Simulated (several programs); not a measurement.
# NaF (honeycomb monolayer) from semi-empirical methods to plane-wave DFT

A free-standing honeycomb monolayer of NaF, relaxed with r2SCAN in the unnamed code, was computed with several methods. The sheet's in-plane cell has a = 3.686 Å, b = 3.686 Å (γ = 120.0°), and its outermost atoms lie 0.00 Å apart along the normal. Na has 3 F at 2.13 Å; F has 3 Na at 2.13 Å. Note: simulated data, non-magnetic, for a generated structure that need not be the stable one.

```yaml
crystal:
  lattice:
    - [3.68644, 0.00000, 0.00000]
    - [-1.84322, 3.19255, 0.00000]
    - [0.00000, 0.00000, 24.60000]
  atoms:
    - { symbol: Na, position: [0.33333, 0.66667, 0.33333] }
    - { symbol: F, position: [0.66667, 0.33333, 0.33333] }
```
The sheet repeats along a and b alone.

Gaps and times are for a single point on this cell. Times are rough, from shared hosts (AMD EPYC 7R13 Processor; Arm Neoverse V1; NVIDIA H100 80GB HBM3). PM6 (MOPAC), PM7 (MOPAC), GFN1-xTB (tblite), GFN2-xTB (tblite) treat a cluster of cells at its zone centre, which samples few k points: where these miss a band edge, the gap comes out too large for that reason alone. Gaps from k meshes are read at a limited set of points (mesh, symmetry points, PBE's band edges), so each method's own least gap may be somewhat smaller. Force fields have no electrons; where one was fitted to this phase, its volume and modulus reflect the fit. xTB and the PM methods were fitted mostly to molecules, and can miss a solid's gap by electronvolts. Minimal bases can be far off for gaps. Times of the plane-wave ladder aren't listed, since it ran on unlike processors and cards. d marks a direct gap, i an indirect one (no mark: not told apart).

```tsv
method	kind	gap (eV)	atoms computed	processor time
PM7 (MOPAC)	semi-empirical	18.15	cluster	–
PM6 (MOPAC)	semi-empirical	12.86	cluster	–
ffield.eim (LAMMPS)	force field	–	2	–
GFN1-xTB (tblite)	tight binding	2.66	cluster	–
GFN2-xTB (tblite)	tight binding	3.50	cluster	–
light PBE (260 eV and a coarse mesh)	light plane-wave	5.50 i	2	2 s
LDA	semilocal	5.61 i	2	–
PBE	semilocal	5.47 i	2	–
PBE/single zeta (GPAW)	small basis	4.63 i	2	–
LC-ωPBE	hybrid	11.90 i	2	–
r2SCAN	semilocal	6.36 i	2	–
r2SCANh	hybrid	7.27 i	2	–
HSE06	hybrid	7.30 i	2	–
PBE0	hybrid	8.02 i	2	–
```

Against HSE06 (7.30 eV) and with closed or daggered gaps left aside, the nearest gap at the points sampled is that of r2SCANh (-0.03 eV) and the farthest that of PM7 (MOPAC) (+10.85 eV). HSE06 is only a yardstick of convenience: for gaps this wide it usually falls short of measured ones, so a larger value can be the better one.

Runs without a result: GLLB-SC (GPAW) (single point).
